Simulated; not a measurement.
## What a trial cell of Mo₂W relaxes into

Theory: DFT PBE, scalar-relativistic, plane waves, PAW. Cutoff 420 eV, Γ-centred k mesh, Gaussian smearing, no spin polarisation in the final step.

The start puts Mo₂W on the MoSi2 (C11b) structure type (I4/mmm, No. 139), with W in place of Mo, Mo in place of Si, at a guessed volume.

```yaml
crystal:
  lattice:
    - [-1.64719, 1.64719, 4.04077]
    - [1.64719, -1.64719, 4.04077]
    - [1.64719, 1.64719, -4.04077]
  atoms:
    - { symbol: Mo, position: [0.66500, 0.66500, 0.00000] }
    - { symbol: Mo, position: [0.33500, 0.33500, 0.00000] }
    - { symbol: W, position: [0.00000, 0.00000, 0.00000] }
```

Cell and atoms relax at zero pressure; the relaxation can't lower the symmetry of the start. After a coarse first stage the cell is made exact in the group found at 0.06 Å.

Energies over the elements count from the elements' standard structures at the same level, with no empirical corrections.

(1) Describe the relaxed structure.

(2) What are its volume, energy, density and gap?

## Answers

(1) It keeps I4/mmm (No. 139). The result has the MoSi2 (C11b) structure. Conventional cell: a = 3.167 Å, c = 9.512 Å. Mo has 4 W at 2.74 Å, 4 Mo at 2.74 Å, 5 Mo at 3.17 Å and 1 W at 3.17 Å; W is coordinated by 8 Mo at 2.74 Å, 4 W at 3.17 Å and 2 Mo at 3.17 Å.

```
Mo W
1.0
    -1.58353    1.58353    4.75590
     1.58353   -1.58353    4.75590
     1.58353    1.58353   -4.75590
Mo W
2 1
Direct
  0.66665 0.66665 0.00000
  0.33335 0.33335 0.00000
  0.00000 0.00000 0.00000
```

(2) The volume per atom is 15.90 Å³. The density is 13.08 g/cm³, the energy over the elements is 0.00 eV/atom and the gap on the 20×20×20 mesh is 0 eV (a metal).

The final run used a 20×20×20 mesh on its 3-atom cell and 0.10 eV smearing. For metals, differences of a few meV/atom aren't resolved. Spin–orbit coupling is left out. Symmetry constrained the relaxation, so the result can be a saddle point. The steps took about 110 core-seconds in all.

Cost: 3 runs of about 1.8 core-minutes in all, on Intel Xeon 6975P-C (Granite Rapids) (shared hosts).